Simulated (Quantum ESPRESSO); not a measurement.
A run of Quantum ESPRESSO 7.5:

The input pw.in:

```
&CONTROL
  calculation = 'scf'
  prefix = 'pwscf'
  outdir = './tmp'
  pseudo_dir = './pseudo'
  tprnfor = .true.
  tstress = .true.
  disk_io = 'low'
/
&SYSTEM
  ibrav = 0
  nat = 2
  ntyp = 2
  ecutwfc = 55
  ecutrho = 440
  nbnd = 15
  occupations = 'smearing'
  smearing = 'fd'
  degauss = 0.00367493
/
&ELECTRONS
  conv_thr = 4d-10
  electron_maxstep = 120
  mixing_beta = 0.5
/
ATOMIC_SPECIES
Ti    47.8670 ti_pbe_v1.4.uspp.F.UPF
P     30.9738 P.pbe-n-rrkjus_psl.1.0.0.UPF
CELL_PARAMETERS angstrom
   0.0000000000    2.7753000000    2.7753000000
   2.7753000000    0.0000000000    2.7753000000
   2.7753000000    2.7753000000    0.0000000000
ATOMIC_POSITIONS crystal
Ti     0.5000000000    0.5000000000    0.5000000000
P      0.2500000000    0.2500000000    0.2500000000
K_POINTS automatic
8 8 8 0 0 0
```

The input pp_density.in:

```
&INPUTPP
  prefix = 'pwscf'
  outdir = './tmp'
  filplot = 'density.dat'
  plot_num = 0
/
&PLOT
  nfile = 1
  filepp(1) = 'density.dat'
  iflag = 3
  output_format = 6
  fileout = 'density.cube'
/
```

File pp_potential.in:

```
&INPUTPP
  prefix = 'pwscf'
  outdir = './tmp'
  filplot = 'potential.dat'
  plot_num = 11
/
&PLOT
  nfile = 1
  filepp(1) = 'potential.dat'
  iflag = 3
  output_format = 6
  fileout = 'potential.cube'
/
```

Potentials or basis: SSSP 1.3 efficiency PBE.

The run is started by

```sh
$ OMP_NUM_THREADS=1 pw.x -in pw.in > pw.out
$ OMP_NUM_THREADS=1 pp.x -in pp_density.in > pp_density.out
$ OMP_NUM_THREADS=1 pp.x -in pp_potential.in > pp_potential.out
```

Hardware: 1 thread of AMD EPYC (Zen 3), on a shared host.

Problem. How long does it take, and how much memory?

Solution. Run time: 38 s on 1 thread of AMD EPYC (Zen 3) (shared host), peak memory 0.2 GiB. Counts: scf iterations 11, k pools 1, bands 15, k points 29, g dense 44975.
